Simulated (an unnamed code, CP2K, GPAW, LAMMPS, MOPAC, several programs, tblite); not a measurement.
# Zn2TeS: cheap methods against density-functional theory, part 2 of 2

Zn2TeS is computed with 12 methods, from the cheapest up to r2SCAN.

Several programs; a static lattice, no spin polarisation. The steps go on from the part before.

**6. PBE/SZV (small basis, CP2K 2026.2)**

The input, run.inp:

```
&GLOBAL
 PROJECT run
 RUN_TYPE ENERGY_FORCE
 PRINT_LEVEL LOW
&END GLOBAL
&FORCE_EVAL
 METHOD QS
 STRESS_TENSOR ANALYTICAL
 &DFT
  BASIS_SET_FILE_NAME BASIS_MOLOPT
  POTENTIAL_FILE_NAME GTH_POTENTIALS
  &QS
   EXTRAPOLATION USE_GUESS
  &END QS
  &MGRID
   CUTOFF 500
   REL_CUTOFF 50
  &END MGRID
  &XC
   &XC_FUNCTIONAL PBE
   &END XC_FUNCTIONAL
  &END XC
  &KPOINTS
   SCHEME MONKHORST-PACK 5 5 5
   SYMMETRY F
   FULL_GRID F
  &END KPOINTS
  &SCF
   ADDED_MOS 10
   EPS_SCF 1e-6
   MAX_SCF 80
   &DIAGONALIZATION
   &END DIAGONALIZATION
   &MIXING
    METHOD BROYDEN_MIXING
    ALPHA 0.3
   &END MIXING
   &SMEAR
    METHOD FERMI_DIRAC
    ELECTRONIC_TEMPERATURE [K] 232
   &END SMEAR
   &PRINT
    &ITERATION_INFO
    &END ITERATION_INFO
   &END PRINT
  &END SCF
  &PRINT
   &BAND_STRUCTURE
    FILE_NAME bands.bs
    ADDED_MOS 6
    &KPOINT_SET
     UNITS B_VECTOR
     SPECIAL_POINT 0.00000000 0.00000000 0.00000000
     NPOINTS 0
    &END KPOINT_SET
    &KPOINT_SET
     UNITS B_VECTOR
     SPECIAL_POINT 0.50000000 0.00000000 0.00000000
     NPOINTS 0
    &END KPOINT_SET
    &KPOINT_SET
     UNITS B_VECTOR
     SPECIAL_POINT 0.33333333 0.33333333 0.00000000
     NPOINTS 0
    &END KPOINT_SET
    &KPOINT_SET
     UNITS B_VECTOR
     SPECIAL_POINT 0.00000000 0.00000000 0.50000000
     NPOINTS 0
    &END KPOINT_SET
    &KPOINT_SET
     UNITS B_VECTOR
     SPECIAL_POINT 0.50000000 0.00000000 0.50000000
     NPOINTS 0
    &END KPOINT_SET
    &KPOINT_SET
     UNITS B_VECTOR
     SPECIAL_POINT 0.33333333 0.33333333 0.50000000
     NPOINTS 0
    &END KPOINT_SET
    &KPOINT_SET
     UNITS B_VECTOR
     SPECIAL_POINT 0.25000000 0.00000000 0.00000000
     NPOINTS 0
    &END KPOINT_SET
    &KPOINT_SET
     UNITS B_VECTOR
     SPECIAL_POINT 0.00000000 0.25000000 0.00000000
     NPOINTS 0
    &END KPOINT_SET
    &KPOINT_SET
     UNITS B_VECTOR
     SPECIAL_POINT 0.00000000 0.00000000 0.25000000
     NPOINTS 0
    &END KPOINT_SET
    &KPOINT_SET
     UNITS B_VECTOR
     SPECIAL_POINT 0.25000000 0.25000000 0.00000000
     NPOINTS 0
    &END KPOINT_SET
    &KPOINT_SET
     UNITS B_VECTOR
     SPECIAL_POINT 0.25000000 0.00000000 0.25000000
     NPOINTS 0
    &END KPOINT_SET
    &KPOINT_SET
     UNITS B_VECTOR
     SPECIAL_POINT 0.00000000 0.25000000 0.25000000
     NPOINTS 0
    &END KPOINT_SET
    &KPOINT_SET
     UNITS B_VECTOR
     SPECIAL_POINT 0.25000000 0.25000000 0.25000000
     NPOINTS 0
    &END KPOINT_SET
   &END BAND_STRUCTURE
  &END PRINT
 &END DFT
 &SUBSYS
  &CELL
   A 4.06962576 0.00000000 0.00000000
   B -2.03481288 3.52439929 0.00000000
   C -0.00000000 -0.00000000 6.68522070
  &END CELL
  &COORD
   SCALED
   S 0.66666667 0.33333333 0.00129691
   Te 0.33333333 0.66666667 0.49555788
   Zn 0.66666667 0.33333333 0.65318714
   Zn 0.33333333 0.66666667 0.09995808
  &END COORD
  &KIND S
   BASIS_SET SZV-MOLOPT-SR-GTH
   POTENTIAL GTH-PBE
  &END KIND
  &KIND Te
   BASIS_SET SZV-MOLOPT-SR-GTH
   POTENTIAL GTH-PBE
  &END KIND
  &KIND Zn
   BASIS_SET SZV-MOLOPT-SR-GTH
   POTENTIAL GTH-PBE
  &END KIND
 &END SUBSYS
 &PRINT
  &STRESS_TENSOR
  &END STRESS_TENSOR
  &FORCES
  &END FORCES
 &END PRINT
&END FORCE_EVAL
```

Launch:

```console
cp2k.psmp -i run.inp
```

The program printed, cut to the lines that bear on the results:

```text
[...]
 CP2K| version string:                                       CP2K version 2026.2
[...]
                             - Atoms:                                          4
[...]
                             - Spherical basis functions:                     26
[...]
 Number of electrons:                                                         36
[...]
     1 NoMix/Diag. 0.30E+00     1.29872084      -139.2976686990 -1.39E+02
[...]
    15 Broy./Diag. 0.30E+00     0.00000039      -139.4146527888  2.24E-06
  *** SCF run converged in    15 steps ***
[...]
  Overlap energy of the core charge distribution:               0.00000001252096
  Self energy of the core charge distribution:               -201.14172883968934
  Core Hamiltonian energy:                                     60.79356607140455
  Hartree energy:                                              23.21440708658385
  Exchange-correlation energy:                                -22.28089711958272
  Electronic entropic energy:                                  -0.00000000000040
  Fermi energy:                                                 0.17758137757171
  Total energy:                                              -139.41465278876311
  Total energy (extrapolated to T->0):                       -139.41465278876291
[...]
 ENERGY| Total FORCE_EVAL ( QS ) energy [hartree]           -139.414654097589647
 FORCES| Atomic forces [hartree/bohr]
 FORCES|   Atom     x               y               z               |f|
 FORCES|      1  4.86360587E-07 -3.95900949E-07  2.25820702E-05   2.25907764E-05
 FORCES|      2 -3.11542779E-07  3.48790986E-07 -1.71624361E-03   1.71624367E-03
 FORCES|      3  1.93796178E-07 -1.32029153E-07  7.04220025E-03   7.04220026E-03
 FORCES|      4 -3.59842428E-07  1.74072084E-07 -7.18125413E-03   7.18125414E-03
 FORCES| Sum     8.77155743E-09 -5.06703241E-09 -1.83271541E-03
 FORCES| Total atomic force                                       1.83271541E-03
[...]
```

Gap 0.86 eV; pressure 2.1 GPa.

Further single points at scaled volumes (the reference cell, shape and fractional coordinates held; logs not shown):

| volume (Å³/atom) | energy (meV/atom, from the lowest) |
| --- | --- |
| 21.09 | 143.8 |
| 22.53 | 44.7 |
| 23.97 | 1.1 |
| 25.41 | 0.0 |
| 26.85 | 30.4 |

A third-order Birch-Murnaghan fit gives V₀ = 24.73 Å³ an atom and B₀ = 69 GPa, with shape and fractional coordinates held.

**7. GLLB-SC (model potential, GPAW 26.7.0)**

GLLB-SC adds a derivative discontinuity to the Kohn-Sham gap; it has no energy to relax with.

The input, run.py:

```python
import json
from ase import Atoms
from gpaw import GPAW, PW, FermiDirac

atoms = Atoms(['S', 'Te', 'Zn', 'Zn'],
              cell=[[4.069626, 0.0, -0.0], [-2.034813, 3.524399, 0.0], [-0.0, -0.0, 6.685221]],
              scaled_positions=[[0.666667, 0.333333, 0.001297], [0.333333, 0.666667, 0.495558], [0.666667, 0.333333, 0.653187], [0.333333, 0.666667, 0.099958]],
              pbc=True)
calc = GPAW(mode=PW(400), xc='GLLBSC', kpts={'size': (6, 6, 4), 'gamma': True},
            occupations=FermiDirac(0.02), maxiter=100, legacy_gpaw=True, txt='gpaw.txt')
atoms.calc = calc
res = {'energy': atoms.get_potential_energy(force_consistent=True)}
res['electrons'] = calc.get_number_of_electrons()
res['k'] = calc.get_ibz_k_points().tolist()
res['levels'] = [calc.get_eigenvalues(kpt=i).tolist() for i in range(len(res['k']))]
points = [[0.0, 0.0, 0.0], [0.5, 0.0, 0.0], [0.333333, 0.333333, 0.0], [0.0, 0.0, 0.5], [0.5, 0.0, 0.5], [0.333333, 0.333333, 0.5]]
bands = calc.fixed_density(kpts=points, symmetry='off', nbands=round(res['electrons']) // 2 + 6, convergence={'bands': -2}, txt='bands.txt')
res['points'] = [bands.get_eigenvalues(kpt=i).tolist() for i in range(len(points))]
homo, lumo = bands.get_homo_lumo()
potential = calc.hamiltonian.xc.response.calculate_discontinuity_potential(homo, lumo)
res['discontinuity'] = bands.hamiltonian.xc.response.calculate_discontinuity(potential)
json.dump(res, open('results.json', 'w'))
print('free energy (eV):', round(res['energy'], 5))
```

Launch:

```console
python run.py
```

The program printed, cut to the lines that bear on the results:

```text
[...]
  mode: {ecut: 400.0,
[...]
    cutoffs:
[...]
  Cutoff energy: 400.000 eV
[...]
  Total Charge: 0.000000
[...]
Number of atoms: 4
[...]
Number of bands in calculation: 26
Number of valence electrons: 36
[...]
iter:   1   -13.373618
[...]
iter:  17   -12.830622c  -7.49c -4.61c
Converged after 17 iterations.
Dipole moment: (-1.589449, 0.917669, -4.661107) |e|*Ang
Energy contributions relative to reference atoms: (reference = -293195.832204)
Kinetic:        +95.033634
Potential:      -84.470008
External:        +0.000000
XC:             -22.895434
Entropy (-ST):   -0.000000
Local:           -0.498814
SIC:             +0.000000
--------------------------
Free energy:    -12.830622
Extrapolated:   -12.830622
GLLBSC response reference energy: 3.71528 eV (from HOMO)
[...]
 Kpt  Band  Eigenvalues  Occupancy
  0    16      3.71543    2.00000
  0    17      3.71544    2.00000
  0    18      4.29840    0.00000
  0    19      6.35252    0.00000
  1    16      3.65284    2.00000
  1    17      3.65285    2.00000
  1    18      4.94010    0.00000
  1    19      6.79079    0.00000
Fermi level: 4.01470
Gap: 0.583 eV
Transition (v -> c):
  (s=0, k=0, n=17, [0.00, 0.00, 0.00]) -> (s=0, k=0, n=18, [0.00, 0.00, 0.00])
No difference between direct/indirect transitions
free energy (eV): -12.83062
```

Kohn-Sham gap 0.58 eV; with the derivative discontinuity of 0.23 eV the gap is 0.82 eV.

**8. r2SCAN (plane waves, the unnamed code)**

The input, input.yaml:

```yaml
crystal:
  lattice:
    - [4.0696257578, 0.0, 0.0]
    - [-2.0348128789, 3.5243992902, 0.0]
    - [0.0, 0.0, 6.6852206953]
  atoms:
    - { symbol: S, position: [0.6666666667, 0.3333333333, 0.0012969085] }
    - { symbol: Te, position: [0.3333333333, 0.6666666667, 0.4955578777] }
    - { symbol: Zn, position: [0.6666666667, 0.3333333333, 0.653187138] }
    - { symbol: Zn, position: [0.3333333333, 0.6666666667, 0.0999580758] }
kpoints:
  mp_grid: { grid: [12, 12, 4] }
  band_path:
    path:
      - [0.0, 0.0, 0.0]
      - [0.5, 0.0, 0.0]
      - [0.3333333333, 0.3333333333, 0.0]
      - [0.0, 0.0, 0.5]
      - [0.5, 0.0, 0.5]
      - [0.3333333333, 0.3333333333, 0.5]
    npoints: 1
hamiltonian:
  xc: r2scan
scf:
  occupations: { method: fixed }
  n_extra_bands: 5
output:
  forces: true
  stress: true
  eigenvalues: true
```

Launch:

```console
dft run input.yaml --threads 2 --pin off --max-ram 2764MiB --backend cpu --events-out ev --progress --plain --runs-dir out
```

The program printed, cut to the lines that bear on the results:

```text
Warning: RAYON_NUM_THREADS=2 ignored (pool sized by the plan → 2); use --threads N
scf.n_extra_bands = 5 over 23 filled bands (N_el = 46.0): the run solves 28 bands
[...]
Pseudopotentials: kind: paw
Pseudopotential: S, paw, valence charge 6, recommended cutoff 500 eV (meta_gga), S.paw
Pseudopotential: Te, paw, valence charge 16, recommended cutoff 500 eV (meta_gga), Te.paw
Pseudopotential: Zn, paw, valence charge 12, recommended cutoff 500 eV (meta_gga), Zn.paw
Functional definition: r2SCAN
[...]
Crystal: 4 atoms, lattice volume = 95.886 Å³
Basis set: ecut = 500 eV, 2443 PW (Γ), exchange–correlation on 120×120×200 points (64 copies of the dense FFT grid, shifted against one another)
Bands: 28, of which v1, the nominal top of the filled ones, is band 23 counted from 1 (22 counted from 0)
Symmetry: 6 space group operations
Space group: P3m1 (ITA 156), of the structure as read, at distance tolerance 4.6e-5 Å
[...]
SCF iter   9: F=-14554.730802 eV  HF=-14554.730802 eV  |F-HF|=3.15e-9  |Δ(HF+E_count)|=   2.78e-8  Δρ=2.52e-6  dr2=4.86e-9  dr2_τ=7.55e-11  ethr=2.17e-10  ⟨swp⟩=10.6  Hψ=10270  notcnv=0
[...]
NSCF: frozen V_eff on 6 k-points
SCF converged after 9 iterations
Free energy (F): -14554.730802 eV
[...]
E sigma→0 (E₀):  -14554.730802 eV
Fermi energy:    6.941947 eV
[...]
--- Forces (eV/Å), atoms counted from 1 ---
  atom   1  S      0.00000000     0.00000000     0.00117096
  atom   2  Te     0.00000000    -0.00000000    -0.00015454
  atom   3  Zn     0.00000000     0.00000000     0.00040955
  atom   4  Zn     0.00000000    -0.00000000    -0.00142819
[...]
--- Stress (GPa, compression-positive) ---
       -0.047674       0.000000       0.000000
        0.000000      -0.047674       0.000000
        0.000000      -0.000000       0.015757
  P = ⅓ Tr σ = -0.0265 GPa (-0.265 kbar)
--- Band table (eV; the first three rows and the last of 69) ---
[... band rows left out ...]
[...]
```

Run time: 24 s. Hardware: 2 threads of Arm Neoverse V2, shared host; peak memory 0.6 GiB.

Gap 0.75 eV; pressure 0.0 GPa.

An earlier relaxation at this level, not shown, gives 23.97 Å³ an atom.

Further single points at scaled volumes (its own cell, shape and fractional coordinates held; logs not shown):

| volume (Å³/atom) | energy (meV/atom, from the lowest) |
| --- | --- |
| 22.53 | 18.4 |
| 23.25 | 4.3 |
| 23.97 | 0.0 |
| 24.69 | 3.9 |
| 25.41 | 14.9 |

A third-order Birch-Murnaghan fit gives V₀ = 23.97 Å³ an atom and B₀ = 61 GPa, with shape and fractional coordinates held.

**9. Cost against accuracy**

Run the same way but not shown above: CdTeZnSeHgS0.sw, PM7, GFN1-xTB (tblite), coarse PBE, PBE.

Gap and time are those of the single point on the reference cell; the volume comes from each method's relaxation, or else from its energy curve; the modulus is at fixed shape. Times are rough (shared host). GLLB-SC's gap includes its derivative discontinuity.

| method | kind | gap (eV) | volume (Å³/atom) | B₀ (GPa) | atoms computed | CPU time |
| --- | --- | --- | --- | --- | --- | --- |
| CdTeZnSeHgS0.sw | force field | – | 24.28 | 98 | 4 | – |
| PM6 | semi-empirical | 2.01 | – | – | 72 | – |
| PM7 | semi-empirical | 5.88 | – | – | 72 | – |
| GFN1-xTB (tblite) | tight binding | 0.00 | 26.69 | 48 | 72 | – |
| GFN2-xTB (tblite) | tight binding | 0.65 | – | – | 72 | – |
| PBE/DZVP | small basis | 0.29 | 25.02 | 56 | 4 | – |
| PBE/single-zeta | small basis | 0.42 | – | – | 4 | – |
| PBE/SZV | small basis | 0.86 | 24.73 | 69 | 4 | – |
| coarse PBE | low cutoff and mesh | 0.34 | – | – | 4 | 2.5 s |
| GLLB-SC | model potential | 0.82 | – | – | 4 | – |
| PBE | plane waves | 0.31 | 24.71 | 54 | 4 | 18 s |
| r2SCAN | plane waves | 0.75 | 23.97 | 61 | 4 | 47 s |

**10. Outcome**

The summary covers parts 1 to 2.

```
                                               quantity                                                  value
                                                 r2SCAN                  gap 0.75 eV, 23.97 Å³/atom, B₀ 61 GPa
         gap: nearest and farthest of the other methods                     GLLB-SC (+0.07 eV), PM7 (+5.13 eV)
      volume: nearest and farthest of the other methods  CdTeZnSeHgS0.sw (+1.3 %), GFN1-xTB (tblite) (+11.4 %)
bulk modulus: nearest and farthest of the other methods               PBE/DZVP (-9 %), CdTeZnSeHgS0.sw (+60 %)
```

In words: For the gap, of the 9 methods compared (full PBE left aside), GLLB-SC comes nearest to r2SCAN and PM7 is farthest. For the volume, of the 4 methods compared (full PBE left aside), CdTeZnSeHgS0.sw comes nearest to r2SCAN and GFN1-xTB (tblite) is farthest. Among the 4 methods compared for the bulk modulus (full PBE left aside), PBE/DZVP is nearest to r2SCAN and CdTeZnSeHgS0.sw farthest. Classical potentials are fitted to lattice constants of common crystals, so a close volume there is built in, not predicted. A minimal basis or a coarse cutoff and mesh shifts results by its own error, so closeness to r2SCAN can be chance. Cluster runs see only the k-points that fold onto the zone centre, so their gaps can miss the band edges. GLLB-SC is compared with its derivative discontinuity added. No volume is given for PM6, PM7, GFN2-xTB (tblite), PBE/single-zeta, coarse PBE, which can hide a larger miss. GFN1-xTB (tblite) disagrees with r2SCAN even on whether there is a gap. r2SCAN is a yardstick, not the truth: it usually gives gaps below the measured ones. Spin-orbit coupling is left out throughout.
